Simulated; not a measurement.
**SiP7: a bulk modulus from differences**

The structure comes from a proposed guess, relaxed at this level; another structure or a mixture of phases may lie lower.

These are results of an electronic-structure code, DFT PBE, scalar-relativistic, plane waves, PAW, not measurements. Plane waves to 420 eV, a 6×6×6 mesh through Γ for the 8-atom cell and 0.10 eV Gaussian smearing; no spin polarisation.

```cif
data_structure
_symmetry_space_group_name_H-M 'P 1'
_symmetry_Int_Tables_number 1
_cell_length_a 5.1174
_cell_length_b 5.1174
_cell_length_c 5.1174
_cell_angle_alpha 85.180
_cell_angle_beta 85.180
_cell_angle_gamma 85.180
_cell_volume 132.67
loop_
_atom_site_label
_atom_site_type_symbol
_atom_site_fract_x
_atom_site_fract_y
_atom_site_fract_z
_atom_site_occupancy
Si1 Si 0.01661 0.01661 0.01661 1
P1 P 0.50363 0.00775 0.50363 1
P2 P 0.55108 0.55108 0.55108 1
P3 P 0.00775 0.50363 0.50363 1
P4 P 0.50363 0.50363 0.00775 1
P5 P 0.05704 0.55023 0.05704 1
P6 P 0.55023 0.05704 0.05704 1
P7 P 0.05704 0.05704 0.55023 1
```

The cell was set to several volumes, with shape and atoms relaxed at each where symmetry leaves them free. Pressure is positive in compression, and energies count from the lowest row. No row has a gap on its mesh.

```tsv
row	V (Å³/atom)	P (GPa)	ΔE (meV/atom)
1	14.593	5.93	29.7
2	15.091	2.97	16.4
3	15.588	?	?
4	16.086	1.09	2.8
5	16.583	0.00	0.0
6	17.081	-1.33	2.1
7	17.578	-2.29	7.9
8	18.242	-2.92	19.4
```

Question: Find B = −V·ΔP/ΔV from rows 4 and 6 and from rows 1 and 2, and from the two its slope B′ and its value B0 at zero pressure.

Answer: Rows 4 and 6 give −(16.086 + 17.081)/2 × (-1.33 − (1.09))/(17.081 − 16.086) = 40.3 GPa at a mean pressure of -0.12 GPa. Rows 1 and 2 give −(14.593 + 15.091)/2 × (2.97 − (5.93))/(15.091 − 14.593) = 88.2 GPa at a mean pressure of 4.45 GPa. So B′ = (88.2 − 40.3)/(4.45 − (-0.12)) = 10.48 and B0 = 40.3 − 10.48 × (-0.12) = 41.6 GPa. A third-order Birch–Murnaghan fit to all the energies gives B0 = 38.2 GPa and B′ = 0.1.

Question: Estimate the pressure and energy of row 3.

Answer: From row 5, V0 = 16.583 × (1 + (0.00)/41.6) = 16.583 Å³/atom. Murnaghan's form P = (B0/B′)·[(V0/V)^B′ − 1] gives (41.6/10.48) × [(16.583/15.588)^10.48 − 1] = 3.62 GPa; the computed pressure is 2.43 GPa, so the estimate is off by +1.19 GPa. The work of compression from row 4, with the mean of the two pressures, gives ΔE = 2.8 + (3.62 + 1.09)/2 × (16.086 − 15.588)/160.2 × 1000 = 10.1 meV/atom (1 eV/Å³ = 160.2 GPa); the computed value is 8.0 meV/atom.

An odd number of electrons in the primitive cell allows no gap without spin; a larger cell or a magnetic state could open one. The cell is a metal run without spin; a magnetic state may lie lower. All volumes keep the k mesh of the relaxed cell. A later test with randomly moved atoms came back to the same energy, though modes that don't fit the test's cell weren't probed.

The slope of 10.48 is probably not a genuine B′. Pressure rises only from 2.43 to 2.97 GPa between rows 3 and 2, then jumps to 5.93 GPa over an equal volume step, so the stiffness dips before it climbs. The energies follow the same pattern, which argues against an error in the stress alone. A single smooth equation of state can't describe this, hence the fit's implausible 0.1 and the overestimated pressure of row 3, whereas B0 near equilibrium is less affected.

The coordinates describe a distorted simple cubic network with three shorter and three longer contacts per atom, as in the arsenic-type form of phosphorus. Such a Peierls-like distortion weakens under compression. The soft interval may therefore mark the contacts becoming more equal, with the stiffer, more symmetric network taking over beyond it, though a shift in band occupation at the Fermi level could act similarly. Relaxed coordinates at rows 2 and 3 would be needed to tell these apart.

Wall time of the runs with 8 atoms in the input, where recorded: PBE cell relaxation (2 runs), 27 to 84 s each; PBE fixed-volume relaxation (7 runs), 48 to 78 s each. They ran on one thread of Intel Xeon at 2.7 GHz. Launch command: `dft run input.yaml --threads 1 --pin off --max-ram 2560MiB --backend cpu --events-out ev --progress --plain --runs-dir out`. Each time covers all that its run computed. The hosts were shared, so the times are rough. The program was a development build.
